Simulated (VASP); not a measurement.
**GaPH2: single point with PBE+D3(BJ)**

GaPH2, a slab with vacuum:

```
Ga P H
1.0
     4.14932    0.00000    0.00000
    -2.07466    3.59341    0.00000
     0.00000    0.00000   32.00000
Ga P H
1 1 2
Direct
  0.33333 0.66667 0.51093
  0.66667 0.33333 0.48926
  0.33333 0.66667 0.55976
  0.66667 0.33333 0.44475
```

The cell was built by a generator and needn't be a form met in nature.

The cell isn't the ideal one: biaxial strain +0.070, atoms relaxed.

| Item | Value |
| --- | --- |
| Program | VASP 6.6.1 |
| Task | single point |
| Functional | PBE |
| Dispersion | D3(BJ) |
| Potentials or basis | VASP PAW PBE potentials, release 64 (Ga_d, P, H) |
| Cutoff | 520 eV |
| k mesh | 9 × 9 × 1 |
| Occupations | gaussian, width 0.02 eV |
| Spin | no spin polarisation |

| Property | Result |
| --- | --- |
| Largest force | 0.035 eV/Å |
| Band gap on the k mesh | 1.66 eV, direct |
| Dispersion energy per atom | -0.077 eV |
| Ionisation potential of the upper face | 6.51 eV |

Forces in eV/Å, atoms in the order of the input:
```
Ga   0.000  0.000  0.031
P    0.000  0.000 -0.035
H    0.000  0.000 -0.021
H    0.000  0.000  0.025
```

Levels at points of the mesh, in eV from the valence-band top:
```tsv
k point	band 7	band 8	band 9	band 10	band 11	band 12	band 13	band 14
(0.00, 0.00, 0.00)	-5.18	-1.49	0.00	0.00	1.66	4.37	5.09	5.09
```

Wall time 3.3 min on 1 thread of Intel(R) Xeon(R) 6975P-C (Granite Rapids) (shared host), peak memory 0.56 GiB.
